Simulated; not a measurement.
# Is this Sb₂Pd structure stable?

The structure comes from a generated guess, relaxed at this level; another structure or a mixture of phases may lie lower.

Theory: DFT PBE, scalar-relativistic, plane waves, PAW. Settings of the last relaxation (3-atom cell): 420 eV, 12×12×12 k points, Gaussian smearing of 0.10 eV, no spin polarisation.

```cif
data_structure
_symmetry_space_group_name_H-M 'P 1'
_symmetry_Int_Tables_number 1
_cell_length_a 4.6920
_cell_length_b 4.6920
_cell_length_c 4.6920
_cell_angle_alpha 60.000
_cell_angle_beta 60.000
_cell_angle_gamma 60.000
_cell_volume 73.04
loop_
_atom_site_label
_atom_site_type_symbol
_atom_site_fract_x
_atom_site_fract_y
_atom_site_fract_z
_atom_site_occupancy
Sb1 Sb 0.25000 0.25000 0.25000 1
Sb2 Sb 0.75000 0.75000 0.75000 1
Pd1 Pd 0.00000 0.00000 0.00000 1
```

Formation energies are uncorrected and refer to the elements' standard structures at the same level.

**Question.** These tests were run: energy against the elements; phonons at Γ. What do they show?

**Answer.**

```tsv
test	result
energy against the elements	−0.28 eV/atom
phonons at Γ	lowest optical mode 108 cm⁻¹
```

It fails none of these tests. Other phases of the system weren't compared here, so this isn't yet thermodynamic stability. Phonons away from Γ weren't computed.

These runs have no spin–orbit coupling, which can matter for Sb. The run for the phonons used a 12×12×12 k mesh and Fermi–Dirac smearing of 0.15 eV.

Wall times, where recorded: PBE single point (2 runs, 3 atoms), 1.2 to 4.1 s each; PBE cell relaxation (2 runs, 3 atoms), 6.5 to 33 s each; PBE phonon run, 98 s. They ran on one thread of Arm Neoverse V2. Launch command: `dft run input.yaml --threads 1 --pin off --max-ram 2048MiB --backend cpu --events-out ev --progress --plain --runs-dir out`. The times give a sense of scale, and aren't a controlled comparison. The hosts were shared, and the program was a development build.
